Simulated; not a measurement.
Theory: DFT PBE, scalar-relativistic, plane waves, PAW. Settings: cutoff 420 eV, Γ-centred meshes spaced at most about 0.3 Å⁻¹, and about 0.25 Å⁻¹ or finer for metals (2π included), Gaussian smearing. No spin polarisation.

Temperature and zero-point effects are left out.

Question: Order these relaxed structures of Ta2SiI2O by energy, lowest first, with the energy over the lowest of them.
A.

```xyz
6
Lattice="3.7541 -5.1042 0.0000 3.7541 5.1042 0.0000 0.0000 0.0000 3.5242" Properties=species:S:1:pos:R:3 pbc="T T T"
Ta    5.5627    0.0000    0.0000
Ta    1.9456    0.0000    0.0000
Si    3.7541    0.0000    1.7621
I     1.8771    2.5521    1.7621
I     1.8771   -2.5521    1.7621
O     0.0000    0.0000    0.0000
```

B.

```xyz
6
Lattice="-2.0488 2.0488 9.4974 2.0488 -2.0488 9.4974 2.0488 2.0488 -9.4974" Properties=species:S:1:pos:R:3 pbc="T T T"
Ta    2.0488    0.0000    1.1021
Ta    0.0000    2.0488    1.1021
Si    0.0000    0.0000   12.2195
I     0.0000    0.0000    8.3087
I     0.0000    0.0000   14.7153
O     0.0000    0.0000    0.5939
```

C.

```xyz
6
Lattice="4.1019 0.0000 0.0000 0.0000 4.1019 0.0000 0.0000 0.0000 8.8731" Properties=species:S:1:pos:R:3 pbc="T T T"
Ta    2.0509    0.0000    8.3929
Ta    0.0000    2.0509    8.3929
Si    2.0509    2.0509    1.0878
I     2.0509    2.0509    6.1318
I     0.0000    0.0000    3.5956
O     0.0000    0.0000    7.8913
```

D.

```xyz
6
Lattice="-1.9816 3.4634 6.3176 1.9816 -3.4634 6.3176 1.9816 3.4634 -6.3176" Properties=species:S:1:pos:R:3 pbc="T T T"
Ta    0.0000    1.9331    0.0000
Ta    0.0000    4.9936    0.0000
Si    0.0000    0.0000    6.3176
I     1.9816    0.0000    3.8759
I     0.0000    3.4634    2.4417
O     0.0000    0.0000    0.0000
```

Answer: B (0 meV/atom), C (207 meV/atom), A (395 meV/atom), D (445 meV/atom). Forms: B I4mm; C P4mm; A Cmmm; D Immm. Origin: A, C and D, invented; B, invented, then shaken at random and relaxed again.

Weakly bound directions are ill-defined at this level, which has no dispersion term (I4mm, P4mm, Immm), and this can change margins and order among such cells. Spin–orbit coupling, which can matter for I and Ta, is left out. Cells relaxed within their symmetry can be saddle points. Some types were kept out of the candidates beforehand, so the set may lack a known form.
